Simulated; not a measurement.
Suppose Hf4Te takes space group P4/nbm (No. 125), with Hf on 8m; Te on 2a. The cell of Hf4Te is invented: species swapped into a database cell of PtPb4, with Te on the Pt sites and Hf on the Pb sites.

Level of theory: DFT PBE, scalar-relativistic, plane waves, PAW. Cutoff 420 eV, Γ-centred mesh, Gaussian smearing, no spin polarisation.

Energies over the elements count from the elements' standard structures at the same level, with no fitted energy shifts.

Task: Predict the relaxed structure.

Result:

Space group P4/nbm:1 (No. 125). a = 6.540 Å, b = 6.540 Å, c = 5.511 Å, α = 90.00°, β = 90.00°, γ = 90.00°
| atom | site | symmetry | x | y | z |
| --- | --- | --- | --- | --- | --- |
| Hf | 8m | ..m | 0.6525 | 0.8475 | 0.2764 |
| Te | 2a | 422 | 0.5000 | 0.5000 | 0.0000 |

Hf is surrounded by 1 Hf at 2.82 Å, 2 Te at 2.91 Å, 3 Hf at 3.05–3.17 Å and 7 Hf at 3.51–3.64 Å; around Te lie 8 Hf at 2.91 Å. Another local minimum with the same sites may exist.

Task: And its energy and gap?

Result: The energy over the elements is −0.13 eV/atom and the gap on the 6×6×6 mesh of the 10-atom cell is 0 eV (a metal).

The last run used Gaussian smearing of 0.10 eV. Spin–orbit coupling, which can matter for Hf and Te, is left out. The reference form of Te is held partly by dispersion forces, which this level lacks. A structure relaxed within its symmetry needn't be a true minimum. Another cell of the same search, in P4/nmm, lies 97 meV/atom lower, so this cell isn't the stable form at this level.

Run times: 3 of the runs behind this (PBE cell relaxation; inputs of 10 atoms) needed 97 s to 9.7 min of wall time each, on one thread of Intel Xeon at 2.7 GHz. Launch command: `dft run input.yaml --threads 1 --pin off --max-ram 2560MiB --backend cpu --events-out ev --progress --plain --runs-dir out`. The hosts were shared with other jobs. The program was a development build.
